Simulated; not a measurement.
**Sc on Ag(111): change of the work function**

How does Sc on the fcc site change the work function of Ag(111) as the layer fills?

Calculated with an electronic-structure code; plane-wave DFT, PBE-D3(BJ), built-in PAW.

### 1. The structure

The cell holds 4 atoms: 4 Ag. Its edges and angles: a = 2.892 Å, b = 2.892 Å, c = 25.084 Å, α = 90.0°, β = 90.0°, γ = 60.0°. Vacuum lies along c.

As a file:

```cif
data_structure
_symmetry_space_group_name_H-M 'P 1'
_symmetry_Int_Tables_number 1
_cell_length_a 2.8921
_cell_length_b 2.8921
_cell_length_c 25.0841
_cell_angle_alpha 90.000
_cell_angle_beta 90.000
_cell_angle_gamma 60.000
_cell_volume 181.70
loop_
_atom_site_label
_atom_site_type_symbol
_atom_site_fract_x
_atom_site_fract_y
_atom_site_fract_z
_atom_site_occupancy
Ag1 Ag 0.00000 0.00000 0.35879 1
Ag2 Ag 0.33333 0.33333 0.45293 1
Ag3 Ag 0.66667 0.66667 0.54707 1
Ag4 Ag 0.00000 0.00000 0.64121 1
```

### 2. The clean slab

The bare slab comes first, as the zero from which every change is counted. The two lowest layers are held at bulk places and the upper ones relax. The dipole correction removes the false field that a one-sided slab makes across the periodic vacuum, so each face gets a flat vacuum level of its own.

input.yaml

```yaml
crystal:
  lattice:
    - [2.8920667351, 0.0, 0.0]
    - [1.4460333675, 2.504603262, 0.0]
    - [0.0, 0.0, 25.084087803]
  atoms:
    - { symbol: Ag, position: [0.0, 0.0, 0.3587931947] }
    - { symbol: Ag, position: [0.3333333333, 0.3333333333, 0.4529310649] }
    - { symbol: Ag, position: [0.6666666667, 0.6666666667, 0.5470689351] }
    - { symbol: Ag, position: [0.0, 0.0, 0.6412068053] }
kpoints:
  mp_grid: { grid: [12, 12, 1] }
hamiltonian:
  xc: pbe
  dispersion: d3bj
scf:
  occupations: { method: fermi_dirac, width: 0.1 }
  convergence: { dr2_threshold: 1.0e-08 }
efield:
  axis: 3
  dipole_correction: true
  ramp_position: 0.97
  ramp_width: 0.06
relax:
  f_tol: 0.02
  max_steps: 60
  constraints: [{ sites: [0, 1] }]
output:
  write_potential: true
  write_density: true
  volumetric_format: npy
```

The run is started by

```console
> dft run input.yaml --threads 4 --pin off --max-ram 12288MiB --backend cpu --events-out ev --progress --plain --runs-dir out
```

Numbers of over 12 decimals in the logs are rounded to 6 here.

Log:

```text
Engine: dft, aarch64-unknown-linux-gnu
Pseudopotentials: kind: paw
Pseudopotential: Ag, paw, valence charge 19, recommended cutoff 420 eV (normal), Ag.paw
Functional definition: PBE
  parameter kappa = 0.804
  parameter beta = 0.066725
  exchange = pbe_x(kappa = kappa, mu = beta*pi^2/3)
  correlation = pbe_c(beta = beta)
Crystal: 4 atoms, lattice volume = 181.696 Å³
Basis set: ecut = 420 eV, 3551 PW (Γ), exchange–correlation on 40×40×360 points (8 copies of the dense FFT grid, shifted against one another)
Bands: 46, of which v1, the nominal top of the filled ones, is band 38 counted from 1 (37 counted from 0)
Symmetry: 6 space group operations
k-points: 19 of 144 (time reversal used)
Non-local potential: Ag, projectors of the file, l = 0: 3, l = 1: 2, l = 2: 2, l = 3: 1
PAW form: soft (Blöchl's): semilocal exchange-correlation on the pseudo side does not see the compensation charge
PAW one-centre angular grid: Ag, 590 points (default); XC on 64 Gauss nodes
Initial density: superposition of atomic densities (neutral atoms: chi_scale 0, normalization atom), corrected by the library's trained network
Initial wavefunctions: pseudopotential atomic-orbital guess
Functional: x = pbe(κ = 0.804, μ = 0.219515), c = pbe(β = 0.066725)
SCF iter   1: F=—  HF=-30363.324018 eV  |F-HF|=—  |Δ(HF+E_count)|=         —  Δρ=1.43e-3  dr2=2.13e-2  ethr=1.77e-3  p=0.000 e·Å  D=4.57e-14 V/Å  ΔV_dip=-0.00 eV  dr2_dipole=1.51e-9  V_vac-E_F(+/−)=4.39/4.39 eV  ⟨swp⟩=7.4  Hψ=3672  notcnv=0  defer=12
efield: sawtooth ramp at fractional position 0.9700 (set: `efield.ramp_position`, or a place that a band, a saddle search or an elastic batch's reference lends), width 0.0600; the density the first Hamiltonian is built on has a dipole p = 0.000 e·Å; the dipole correction subtracts the counter field D = 4.57e-14 V/Å, which shifts the + side's vacuum level by -0.00 eV against the − side's; the planar-averaged density in the ramp window peaks in size at 3.3e-6 e/Å³
preconditioner: auto → LDOS  [metal: Δε(μ)=0.132 eV  Ē_g=9.346 eV  σ=0.100 eV  W_gap=0.32  n_scr=18 (ndim 8)  ℏωp=18.3 eV  f_vac=0.583  D(μ)=0.82/eV (n_scr^D=6)  β→1.0]
SCF iter   2: F=—  HF=-30363.328474 eV  |F-HF|=—  |Δ(HF+E_count)|=   4.46e-3  Δρ=1.71e-3  dr2=1.09e-2  ethr=2.80e-5  p=-0.000 e·Å  D=-9.70e-6 V/Å  ΔV_dip=0.00 eV  dr2_dipole=2.60e-10  V_vac-E_F(+/−)=4.43/4.43 eV  ⟨swp⟩=2.2  Hψ=1740  notcnv=0  defer=25
SCF iter   3: F=—  HF=-30363.326895 eV  |F-HF|=—  |Δ(HF+E_count)|=   1.58e-3  Δρ=5.15e-4  dr2=3.95e-4  ethr=1.43e-5  p=-0.000 e·Å  D=-2.40e-6 V/Å  ΔV_dip=0.00 eV  dr2_dipole=6.36e-10  V_vac-E_F(+/−)=4.45/4.45 eV  ⟨swp⟩=2.0  Hψ=1312  notcnv=0  defer=25
SCF iter   4: F=—  HF=-30363.326812 eV  |F-HF|=—  |Δ(HF+E_count)|=   8.26e-5  Δρ=7.08e-5  dr2=1.22e-5  ethr=5.20e-7  p=-0.000 e·Å  D=-1.66e-6 V/Å  ΔV_dip=0.00 eV  dr2_dipole=2.09e-10  V_vac-E_F(+/−)=4.45/4.45 eV  ⟨swp⟩=3.2  Hψ=1672  notcnv=0  defer=25
SCF iter   5: F=—  HF=-30363.326797 eV  |F-HF|=—  |Δ(HF+E_count)|=   1.50e-5  Δρ=2.65e-5  dr2=1.77e-6  ethr=1.60e-8  p=-0.000 e·Å  D=-4.26e-8 V/Å  ΔV_dip=0.00 eV  dr2_dipole=2.43e-12  V_vac-E_F(+/−)=4.45/4.45 eV  ⟨swp⟩=2.6  Hψ=1527  notcnv=0  defer=25
SCF iter   6: F=—  HF=-30363.326846 eV  |F-HF|=—  |Δ(HF+E_count)|=   4.84e-5  Δρ=9.20e-6  dr2=1.40e-7  ethr=2.33e-9  p=0.000 e·Å  D=9.11e-8 V/Å  ΔV_dip=-0.00 eV  dr2_dipole=3.10e-13  V_vac-E_F(+/−)=4.46/4.46 eV  ⟨swp⟩=2.1  Hψ=1220  notcnv=0  defer=25
SCF iter   7: F=—  HF=-30363.326846 eV  |F-HF|=—  |Δ(HF+E_count)|=   3.56e-8  Δρ=3.14e-6  dr2=2.09e-8  ethr=1.84e-10  p=0.000 e·Å  D=3.63e-8 V/Å  ΔV_dip=-0.00 eV  dr2_dipole=4.86e-13  V_vac-E_F(+/−)=4.46/4.46 eV  ⟨swp⟩=2.4  Hψ=1593  notcnv=0  defer=25
SCF iter   8: F=-30363.326846 eV  HF=-30363.326846 eV  |F-HF|=2.70e-9  |Δ(HF+E_count)|=   5.37e-9  Δρ=6.78e-7  dr2=5.63e-10  ethr=1.32e-11  p=-0.000 e·Å  D=-3.59e-9 V/Å  ΔV_dip=0.00 eV  dr2_dipole=3.26e-14  V_vac-E_F(+/−)=4.46/4.46 eV  ⟨swp⟩=8.7  Hψ=5215  notcnv=0
SCF 1 converged in 8 iterations: F = -30363.326846 eV  dr2 = 5.63e-10
  greatest PAW one-centre occupation: 1.000 electrons in one spin orbital (limit 2), on the Ag atom at site 1 (counted from 0), in its partial waves of l = 0
relax step   1: F+E_penalty+E_count = -30363.32684576 eV  Δ(F+E_penalty+E_count) = +0.000e0 eV  max|allowed force component| = 1.140e-1 eV/Å  Δτ_max = 0.0000 Å  (8 SCF iters, accepted)
Initial density: handed on by an earlier stage of this run
Initial wavefunctions: those handed on with the density
iter 1 solved again at ethr=1.69e-5 eV; its pass at ethr=3.10e-3 eV (dr2=1.28e-2 eV) is discarded
SCF iter   1: F=—  HF=-30363.329724 eV  |F-HF|=—  |Δ(HF+E_count)|=         —  Δρ=2.23e-3  dr2=8.57e-3  ethr=1.69e-5  p=0.000 e·Å  D=7.60e-8 V/Å  ΔV_dip=-0.00 eV  dr2_dipole=1.65e-6  V_vac-E_F(+/−)=4.46/4.46 eV  ⟨swp⟩=2.0  Hψ=3195  notcnv=0  defer=32
efield: sawtooth ramp at fractional position 0.9700 (set: `efield.ramp_position`, or a place that a band, a saddle search or an elastic batch's reference lends), width 0.0600; the density the first Hamiltonian is built on has a dipole p = 0.000 e·Å; the dipole correction subtracts the counter field D = 7.60e-8 V/Å, which shifts the + side's vacuum level by -0.00 eV against the − side's; the planar-averaged density in the ramp window peaks in size at 6.5e-7 e/Å³
preconditioner: auto → LDOS  [metal: Δε(μ)=0.086 eV  Ē_g=9.363 eV  σ=0.100 eV  W_gap=0.21  n_scr=18 (ndim 8)  ℏωp=18.3 eV  f_vac=0.587  D(μ)=0.83/eV (n_scr^D=6)  β→1.0]
SCF iter   2: F=—  HF=-30363.329825 eV  |F-HF|=—  |Δ(HF+E_count)|=   1.01e-4  Δρ=2.06e-3  dr2=1.25e-2  ethr=1.13e-5  p=-0.002 e·Å  D=-2.18e-3 V/Å  ΔV_dip=0.05 eV  dr2_dipole=9.31e-4  V_vac-E_F(+/−)=4.52/4.46 eV  ⟨swp⟩=2.0  Hψ=1556  notcnv=0  defer=32
SCF iter   3: F=—  HF=-30363.326950 eV  |F-HF|=—  |Δ(HF+E_count)|=   2.88e-3  Δρ=3.94e-4  dr2=2.32e-4  ethr=1.13e-5  p=0.000 e·Å  D=1.39e-4 V/Å  ΔV_dip=-0.00 eV  dr2_dipole=4.73e-6  V_vac-E_F(+/−)=4.45/4.46 eV  ⟨swp⟩=2.0  Hψ=1406  notcnv=0  defer=32
SCF iter   4: F=—  HF=-30363.326936 eV  |F-HF|=—  |Δ(HF+E_count)|=   1.40e-5  Δρ=2.47e-4  dr2=1.29e-4  ethr=3.06e-7  p=-0.000 e·Å  D=-7.42e-5 V/Å  ΔV_dip=0.00 eV  dr2_dipole=5.84e-6  V_vac-E_F(+/−)=4.46/4.46 eV  ⟨swp⟩=2.5  Hψ=1595  notcnv=0  defer=32
SCF iter   5: F=—  HF=-30363.326914 eV  |F-HF|=—  |Δ(HF+E_count)|=   2.23e-5  Δρ=7.79e-5  dr2=1.24e-5  ethr=1.70e-7  p=-0.000 e·Å  D=-7.24e-6 V/Å  ΔV_dip=0.00 eV  dr2_dipole=1.12e-8  V_vac-E_F(+/−)=4.46/4.46 eV  ⟨swp⟩=2.1  Hψ=1182  notcnv=0  defer=32
SCF iter   6: F=—  HF=-30363.326920 eV  |F-HF|=—  |Δ(HF+E_count)|=   5.91e-6  Δρ=1.99e-5  dr2=6.88e-7  ethr=1.63e-8  p=0.000 e·Å  D=4.49e-5 V/Å  ΔV_dip=-0.00 eV  dr2_dipole=1.16e-8  V_vac-E_F(+/−)=4.46/4.46 eV  ⟨swp⟩=2.0  Hψ=1280  notcnv=0  defer=32
SCF iter   7: F=—  HF=-30363.326944 eV  |F-HF|=—  |Δ(HF+E_count)|=   2.46e-5  Δρ=3.24e-6  dr2=2.30e-8  ethr=9.05e-10  p=0.000 e·Å  D=6.31e-5 V/Å  ΔV_dip=-0.00 eV  dr2_dipole=2.30e-10  V_vac-E_F(+/−)=4.46/4.46 eV  ⟨swp⟩=2.0  Hψ=1538  notcnv=0  defer=32
SCF iter   8: F=-30363.326944 eV  HF=-30363.326944 eV  |F-HF|=6.29e-10  |Δ(HF+E_count)|=   2.39e-8  Δρ=9.89e-7  dr2=2.16e-9  ethr=1.32e-11  p=0.000 e·Å  D=6.56e-5 V/Å  ΔV_dip=-0.00 eV  dr2_dipole=1.72e-11  V_vac-E_F(+/−)=4.46/4.46 eV  ⟨swp⟩=9.1  Hψ=5421  notcnv=0
SCF 2 converged in 8 iterations: F = -30363.326944 eV  dr2 = 2.16e-9
relax step   2: F+E_penalty+E_count = -30363.32694434 eV  Δ(F+E_penalty+E_count) = -9.857e-5 eV  max|allowed force component| = 1.394e-1 eV/Å  Δτ_max = 0.0769 Å  (8 SCF iters, accepted)
SCF iter   1: F=—  HF=-30363.329814 eV  |F-HF|=—  |Δ(HF+E_count)|=         —  Δρ=9.72e-4  dr2=1.67e-3  ethr=2.17e-5  p=0.000 e·Å  D=6.56e-5 V/Å  ΔV_dip=-0.00 eV  dr2_dipole=7.60e-5  V_vac-E_F(+/−)=4.45/4.45 eV  ⟨swp⟩=3.6  Hψ=2021  notcnv=0  defer=32
efield: sawtooth ramp at fractional position 0.9700 (set: `efield.ramp_position`, or a place that a band, a saddle search or an elastic batch's reference lends), width 0.0600; the density the first Hamiltonian is built on has a dipole p = 0.000 e·Å; the dipole correction subtracts the counter field D = 6.56e-5 V/Å, which shifts the + side's vacuum level by -0.00 eV against the − side's; the planar-averaged density in the ramp window peaks in size at 8.6e-7 e/Å³
preconditioner: auto → LDOS  [metal: Δε(μ)=0.119 eV  Ē_g=9.354 eV  σ=0.100 eV  W_gap=0.29  n_scr=18 (ndim 8)  ℏωp=18.3 eV  f_vac=0.586  D(μ)=0.85/eV (n_scr^D=6)  β→1.0]
SCF iter   2: F=—  HF=-30363.329820 eV  |F-HF|=—  |Δ(HF+E_count)|=   6.55e-6  Δρ=8.53e-4  dr2=3.02e-3  ethr=2.20e-6  p=0.001 e·Å  D=1.40e-3 V/Å  ΔV_dip=-0.04 eV  dr2_dipole=8.33e-4  V_vac-E_F(+/−)=4.43/4.46 eV  ⟨swp⟩=2.5  Hψ=1815  notcnv=0  defer=32
SCF iter   3: F=—  HF=-30363.329309 eV  |F-HF|=—  |Δ(HF+E_count)|=   5.11e-4  Δρ=1.51e-4  dr2=4.68e-5  ethr=2.20e-6  p=0.000 e·Å  D=1.36e-4 V/Å  ΔV_dip=-0.00 eV  dr2_dipole=8.26e-6  V_vac-E_F(+/−)=4.46/4.46 eV  ⟨swp⟩=2.0  Hψ=1345  notcnv=0  defer=32
SCF iter   4: F=—  HF=-30363.329311 eV  |F-HF|=—  |Δ(HF+E_count)|=   1.76e-6  Δρ=1.44e-4  dr2=4.75e-5  ethr=6.16e-8  p=0.000 e·Å  D=1.45e-4 V/Å  ΔV_dip=-0.00 eV  dr2_dipole=1.92e-6  V_vac-E_F(+/−)=4.45/4.46 eV  ⟨swp⟩=2.7  Hψ=1620  notcnv=0  defer=32
SCF iter   5: F=—  HF=-30363.329282 eV  |F-HF|=—  |Δ(HF+E_count)|=   2.88e-5  Δρ=1.39e-5  dr2=3.04e-7  ethr=6.16e-8  p=0.000 e·Å  D=6.87e-5 V/Å  ΔV_dip=-0.00 eV  dr2_dipole=2.34e-8  V_vac-E_F(+/−)=4.46/4.46 eV  ⟨swp⟩=2.0  Hψ=1356  notcnv=0  defer=32
SCF iter   6: F=—  HF=-30363.329337 eV  |F-HF|=—  |Δ(HF+E_count)|=   5.42e-5  Δρ=7.45e-6  dr2=1.26e-7  ethr=4.00e-10  p=0.000 e·Å  D=7.76e-5 V/Å  ΔV_dip=-0.00 eV  dr2_dipole=1.13e-8  V_vac-E_F(+/−)=4.46/4.46 eV  ⟨swp⟩=3.2  Hψ=1682  notcnv=0  defer=32
SCF iter   7: F=-30363.329337 eV  HF=-30363.329337 eV  |F-HF|=5.74e-9  |Δ(HF+E_count)|=   3.71e-9  Δρ=1.33e-6  dr2=3.11e-9  ethr=1.32e-11  p=0.000 e·Å  D=7.12e-5 V/Å  ΔV_dip=-0.00 eV  dr2_dipole=5.62e-10  V_vac-E_F(+/−)=4.46/4.46 eV  ⟨swp⟩=7.4  Hψ=5827  notcnv=0
SCF 3 converged in 7 iterations: F = -30363.329337 eV  dr2 = 3.11e-9
relax step   3: F+E_penalty+E_count = -30363.32933657 eV  Δ(F+E_penalty+E_count) = -2.392e-3 eV  max|allowed force component| = 9.559e-3 eV/Å  Δτ_max = 0.0329 Å  (7 SCF iters, accepted)
NSCF: frozen V_eff on 19 k-points
the band table was solved once a step of the walk had ended and its energy, with any forces and stress, was formed, with the checks that follow a solve (4690 applications of the Hamiltonian). They found nothing against the state; the energy, forces and stress were not computed again (output.eigenvalues in the input reference)
SCF converged after 7 iterations
Free energy (F): -30363.329337 eV
Harris-Foulkes:  -30363.329337 eV  (|F-HF|=5.74e-9)
Internal energy: -30363.299186 eV  (E = F + TS)
E sigma→0 (E₀):  -30363.314261 eV
Entropy (-TS):   -0.030151 eV (-7.538 meV/atom)
Fermi energy:    3.775493 eV
Dipole field:    D = 0.000038 V/Å  (p = 0.000038 e·Å, saw-weighted, corrected)
Work function:   Φ+ = 4.4561 eV   Φ− = 4.4571 eV
Levels:          The Fermi level and band energies are counted from a zero that moves with the ramp; work functions are not
--- Per-component energies (eV) ---
  E_band       = -1962.244199
  E_kinetic    = 2109.772792
  E_local      = -130431.473497  (includes V_loc(G=0)·N_el)
  E_nonlocal   = 320.562535
  E_hartree    = 64312.481393
  E_xc         = -738.689418
  E_vxc        = -938.426619  (∫ρ·V_xc dr)
  E_paw        = -15608.909168  (= ΣΔE_a)
  E_vpaw       = -1647.643678  (= ΣTr[D̂ρ^β])
  E_aug_tail   = 0.001298  (compensation charges beyond the density's cutoff)
  E_efield     = 0.000000  (sawtooth field / dipole correction)
  E_vefield    = 0.000060  (∫n·V_field dr)
  E_ewald      = 49674.752343
  E_disp       = -1.797462  (pairwise vdW)
  E_smearing   = -0.030151  (= −TS)
  E_closure    = 0.000000  (closes the sum)
  Σ components = -30363.329337   (vs F -30363.329337, Δ=0.00e0)
--- Forces (eV/Å), atoms counted from 1 ---
  atom   1  Ag     0.00000000    -0.00000000     0.01360790
  atom   2  Ag     0.00000000     0.00000000    -0.02251852
  atom   3  Ag    -0.00000000    -0.00000000     0.00955894
  atom   4  Ag    -0.00000000    -0.00000000    -0.00064322
  max |Σ_I F_I| component: 5.10e-6 eV/Å
--- Band table (eV; the first three rows and the last of 19) ---
  k-point 0: bands = [... 34 lower, 0.3923, 0.4752, 0.4752, 0.7483, 0.7483, 2.7810, 4.0018, 7.8152, ... 4 higher]
  k-point 1: bands = [... 34 lower, 0.3205, 0.3901, 0.4753, 0.7554, 1.0308, 3.0553, 4.4006, 7.9559, ... 4 higher]
  k-point 2: bands = [... 34 lower, 0.1769, 0.4037, 0.4734, 0.7723, 1.6068, 3.7221, 5.3780, 8.3765, ... 4 higher]
  k-point 18: bands = [... 34 lower, 0.6901, 0.6908, 7.1033, 7.2946, 7.2953, 8.0727, 8.0734, 8.4620, ... 4 higher]
--- Relaxed structure (3 steps of the walk, 3 accepted, 0 SCFs on fresh bases) ---
  F+E_penalty+E_count = -30363.32933657 eV   max|allowed force component| = 9.559e-3 eV/Å
  atoms:
    - { symbol: Ag, position: [0.0, 0.0, 0.3587931947] }
    - { symbol: Ag, position: [0.333333, 0.333333, 0.452931] }
    - { symbol: Ag, position: [0.666667, 0.666667, 0.545481] }
    - { symbol: Ag, position: [-1.457402376977072e-18, 6.52943191091072e-19, 0.639445] }
```

The job ended after 10 s (4 threads of Arm Neoverse V1, shared host; peak memory 0.51 GiB).

Step by step:

```
step  energy less that of the first step (eV)  largest force component (eV/Å)
   1                                   0.0000                          0.1140
   2                                  -0.0001                          0.1394
   3                                  -0.0025                          0.0096
```

The run keeps the 6 symmetry operations that it works with, so distortions that break them were not tested.

The atoms that moved most (Å):

```
atom     dx     dy      dz  length
 Ag4  0.000  0.000  -0.044   0.044
 Ag3  0.000  0.000  -0.040   0.040
```

The relaxed structure:

```xyz
4
Lattice="2.8921 0.0000 0.0000 1.4460 2.5046 0.0000 0.0000 0.0000 25.0841" Properties=species:S:1:pos:R:3
Ag    0.0000    0.0000    9.0000
Ag    1.4460    0.8349   11.3614
Ag    2.8921    1.6697   13.6829
Ag    0.0000    0.0000   16.0399
```

Numbers from this step:

```yaml
energy_at_zero_smearing: -30363.3143 eV
work_function_upper_face: 4.456 eV
dipole_along_the_normal: 3.79e-5 e·Å
```

Running mean over 2.361 Å of the planar mean; the ramp of the sawtooth is left out. Table of electron's electrostatic potential energy less the Fermi level by z:

```
z (Å)  electron's electrostatic potential energy less the Fermi level (eV)
    4                                                                 4.46
    5                                                                 4.45
    6                                                                 4.38
    7                                                                 3.49
    8                                                                -2.24
    9                                                                -5.85
   10                                                                -6.03
   11                                                                -6.07
   12                                                                -6.23
   13                                                                -6.25
   14                                                                -6.08
   15                                                                -6.06
   16                                                                -5.88
   17                                                                -2.52
   18                                                                 3.38
   19                                                                 4.37
   20                                                                 4.45
   21                                                                 4.46
   22                                                                 4.46
```

The relaxation took 3 steps and lowered the energy by 0.0025 eV; the largest force on the free atoms ends at 0.0096 eV/Å.

The work function of the upper face is 4.46 eV.

(Continued in part 2 of 5.)

[Logs are printed without paths, hosts, clocks, repeated set-up lines and the standing remarks that a program may print on its own settings, such as how far it seeks lower states.]

[Hosts, paths, dates, database ids (printed as entryN), source tags and the programs' standing remarks are cut or masked in the printed files.]

[Maps of the electrostatic potential energy from the program leave out the sawtooth potential of an applied field or a dipole correction, so their vacuum need not be flat; planar profiles and work functions include it.]
